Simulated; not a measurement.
input.yaml

```yaml
crystal:
  lattice:
    - [2.7774629407, 0.0, 0.0]
    - [-1.3887314704, 2.4053534647, 0.0]
    - [0.0, 0.0, 4.9482337544]
  atoms:
    - { symbol: W, position: [0.3333333333, 0.6666666667, 0.25] }
    - { symbol: W, position: [0.6666666667, 0.3333333333, 0.75] }
hamiltonian:
  xc: pbe
  pseudopotentials:
    kind: paw
    paw:
      W: "pseudopotentials/W.paw"
basis:
  ecutwfc: 420
  fft_grid_basis: typed
kpoints:
  mp_grid: { grid: [15, 15, 7], shift: [0, 0, 0] }
magnetization:
  spin_polarized: false
scf:
  occupations: { method: fermi_dirac, width: 0.1 }
  lower_state_search: "off"
output:
  stress: true
```

Terminal output

```
Engine: dft, x86_64-unknown-linux-gnu
Pseudopotentials: kind: paw
Pseudopotential: W, paw, valence charge 14, recommended cutoff 420 eV (normal) 
Functional definition: PBE
  parameter kappa = 0.804
  parameter beta = 0.06672455060314922
  exchange = pbe_x(kappa = kappa, mu = beta*pi^2/3)
  correlation = pbe_c(beta = beta)
Crystal: 2 atoms, lattice volume = 33.058 Å³
Basis set: ecut = 420 eV, 665 PW (Γ)
Bands: 18, of which v1, the nominal top of the filled ones, is band 14 counted from 1 (13 counted from 0)
Symmetry: 24 space group operations
Space group: P63/mmc (ITA 194), of the structure as read, at distance tolerance 3.2e-5 Å
k-points: 108 of 1575
Non-local potential: W, projectors of the file, l = 0: 3, l = 1: 2, l = 2: 2, l = 3: 1
PAW form: soft (Blöchl's): semilocal exchange-correlation on the pseudo side does not see the compensation charge
PAW one-centre angular grid: W, 590 points (default); XC on 64 Gauss nodes
Initial density: superposition of atomic densities (neutral atoms: chi_scale 0, normalization atom), corrected by the library's trained network
Initial wavefunctions: pseudopotential atomic-orbital guess
Functional: x = pbe(κ = 0.804, μ = 0.2195149727645171), c = pbe(β = 0.06672455060314922)
SCF iter   1: F=—  HF=-20768.677085 eV  |F-HF|=—  |Δ(HF+E_count)|=         —  Δρ=6.78e-3  dr2=1.27e-2  ethr=1.77e-3  ⟨swp⟩=5.0  Hψ=8199  notcnv=0
SCF iter   2: F=—  HF=-20768.675893 eV  |F-HF|=—  |Δ(HF+E_count)|=   1.19e-3  Δρ=4.36e-3  dr2=5.61e-3  ethr=4.55e-5  ⟨swp⟩=1.1  Hψ=2815  notcnv=0
SCF iter   3: F=—  HF=-20768.674586 eV  |F-HF|=—  |Δ(HF+E_count)|=   1.31e-3  Δρ=5.21e-4  dr2=4.89e-5  ethr=2.00e-5  ⟨swp⟩=2.0  Hψ=2616  notcnv=0
SCF iter   4: F=—  HF=-20768.674584 eV  |F-HF|=—  |Δ(HF+E_count)|=   2.63e-6  Δρ=1.14e-4  dr2=3.73e-6  ethr=1.75e-7  ⟨swp⟩=2.0  Hψ=3268  notcnv=0
SCF iter   5: F=—  HF=-20768.674583 eV  |F-HF|=—  |Δ(HF+E_count)|=   7.26e-7  Δρ=2.69e-5  dr2=1.08e-7  ethr=1.33e-8  ⟨swp⟩=2.1  Hψ=2656  notcnv=0
SCF iter   6: F=-20768.674583 eV  HF=-20768.674583 eV  |F-HF|=1.96e-10  |Δ(HF+E_count)|=   3.29e-8  Δρ=2.57e-6  dr2=1.10e-9  ethr=3.57e-10  ⟨swp⟩=4.0  Hψ=6176  notcnv=0
SCF 1 converged in 6 iterations: F = -20768.674583 eV  dr2 = 1.10e-9
SCF converged after 6 iterations
Free energy (F): -20768.674583 eV
Harris-Foulkes:  -20768.674583 eV  (|F-HF|=1.96e-10)
Internal energy: -20768.602923 eV  (E = F + TS)
E sigma→0 (E₀):  -20768.638753 eV
Entropy (-TS):   -0.071660 eV (-35.830 meV/atom)
Fermi energy:    21.216919 eV
--- Per-component energies (eV) ---
  E_band       = -188.743602
  E_kinetic    = 898.184286
  E_local      = -1266.062737  (includes V_loc(G=0)·N_el)
  E_nonlocal   = 1.569464
  E_hartree    = 451.802229
  E_xc         = -532.870542
  E_vxc        = -476.273301  (∫ρ·V_xc dr)
  E_paw        = -17124.878492  (= ΣΔE_a)
  E_vpaw       = -249.765094  (= ΣTr[D̂ρ^β])
  E_aug_tail   = -0.000119  (compensation charges beyond the density's cutoff)
  E_ewald      = -3196.347012
  E_smearing   = -0.071660  (= −TS)
  E_closure    = -0.000000  (closes the sum)
  Σ components = -20768.674583   (vs F -20768.674583, Δ=0.00e0)
--- Stress (GPa, compression-positive) ---
        0.106009       0.000000       0.000000
        0.000000       0.106009       0.000000
        0.000000       0.000000      -0.225218
  P = ⅓ Tr σ = -0.0044 GPa (-0.044 kbar)
```

Command:

```sh
dft run input.yaml --threads 1 --pin off --max-ram 3584MiB --backend cpu --events-out ev --progress --plain --runs-dir out
```

On 1 thread of Intel(R) Xeon(R) Platinum 8259CL CPU @ 2.50GHz (Skylake/Cascade Lake) (shared host) this took about 4.8 s of wall time and 4.7 s of CPU time.
